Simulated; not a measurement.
# Two states of Sr₂CoReO₆

```
CELL_PARAMETERS angstrom
0.09246 5.50524 0.08090
5.51391 0.09246 -0.00993
2.81028 2.74104 -3.92659
ATOMIC_POSITIONS crystal
O 0.22335 0.28218 0.00375
O 0.28563 0.77363 0.99655
O 0.76549 0.70610 0.00093
O 0.70635 0.22382 0.00485
Co 0.99903 0.99839 0.99339
Re 0.50314 0.50074 0.99172
Sr 0.74596 0.24953 0.50131
Sr 0.25114 0.74920 0.49907
O 0.26263 0.26463 0.47904
O 0.74466 0.74340 0.51220
```

The numbers come from plane-wave PAW DFT: PBE, with U_eff = 1.78 eV on Co d (all-electron-ortho-atomic projectors), 420 eV, 4×4×5 Γ-centred k points, fermi-dirac occupations (width 0.1 eV). Nothing was relaxed.

State A: no moments (no spin polarisation). State B: Co5 up (collinear spin).

Question: Which state is lower, and how do they differ?

Answer: State B is lower by 111.8 meV an atom at zero smearing; in free energy at this smearing B lies -104.2 meV an atom from A.

```
state  free energy (meV/atom)  largest moment in a small sphere (μB)  net moment (μB/cell)  gap on mesh (eV)  pressure (GPa)  largest force (eV/Å)
    A                   104.2                                   0.00                  0.00             metal             4.2                  1.80
    B                     0.0                                   2.35                  2.10             metal             7.7                  1.13
```

Origin: a strained cell with displaced atoms, so it need not be a known compound. Caveats: another magnetic order, which this cell may not hold, can open a gap; the k mesh is coarse if the cell is a metal; the Fermi level lies in a narrow band between gaps, which spin or distortion may split; atoms or cell far from equilibrium.

Timing: of two timed runs behind this (inputs of 10 atoms), the shorter needed 24 s of wall time and the longer 66 s, on 2 threads (processor not recorded). Launch command: `dft run input.yaml --threads 2 --pin off --max-ram 5120MiB --backend cpu --events-out ev --progress --plain --runs-dir out`. The program was a development build.
